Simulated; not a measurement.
Response of NbSi to small distortions

```xyz
2
Lattice="0.0000 2.5737 2.5737 2.5737 0.0000 2.5737 2.5737 2.5737 0.0000" Properties=species:S:1:pos:R:3 pbc="T T T"
Nb    0.0000    0.0000    0.0000
Si    2.5737    2.5737    2.5737
```

Atoms are numbered in the order listed.

The cell was built from the rocksalt type and relaxed in the same program, and has space group Fm-3m; it needn't be a known or the stable phase.

Spin polarisation is left out, and whether a magnetic state lies lower isn't shown here.

Method: DFT, PBE, all-electron LAPW, scalar-relativistic.

The runs use a Γ-centred 14×14×14 k mesh, Fermi–Dirac smearing of 0.05 eV, basis error target 1 meV/atom, no spin polarisation.

The unchanged cell is at 0.00 GPa, so energy changes include a term −P ΔV where the volume moves.

In a metal, stresses and small energies carry noise from the k mesh.

x, y and z are the Cartesian axes of the cell as listed; fractional coordinates follow a strain, and an engineering shear is twice the off-diagonal strain component.

With equal xy, yz and zx engineering shear strains of -1.5 %: energy change +1 meV/atom; stress change (xx, yy, zz, yz, xz, xy) 0.01, 0.01, 0.01, 0.45, 0.45, 0.45 GPa, compression positive.

(1) With this change (x and y strained by +1 %, z held), what becomes of the energy and stress?

(2) With this change (atom 2 (Si) moved by (0.0289, 0.0289, 0.0289) Å), what becomes of the energy and stress and forces?

(3) What force constant does this one finite step give for Si2 along its displacement (all its periodic images move with it)?

Answers

(1) Energy change +4 meV/atom; stress change (xx, yy, zz, yz, xz, xy) -3.78, -3.78, -0.96, 0.00, 0.00, 0.00 GPa, compression positive.

(2) Energy change +7 meV/atom; stress change (xx, yy, zz, yz, xz, xy) 0.17, 0.17, 0.17, -0.08, -0.08, -0.08 GPa, compression positive; change of the force on Si2 (-0.303, -0.303, -0.303) eV/Å.

(3) k = −ΔF·u/|u|² = 10.49 eV/Å², so the force pulls the atom back.

Run times: 4 timed runs behind this (inputs of 2 atoms) took 14 to 96 s of wall time each, on one thread (processor not recorded). The program was a development build.
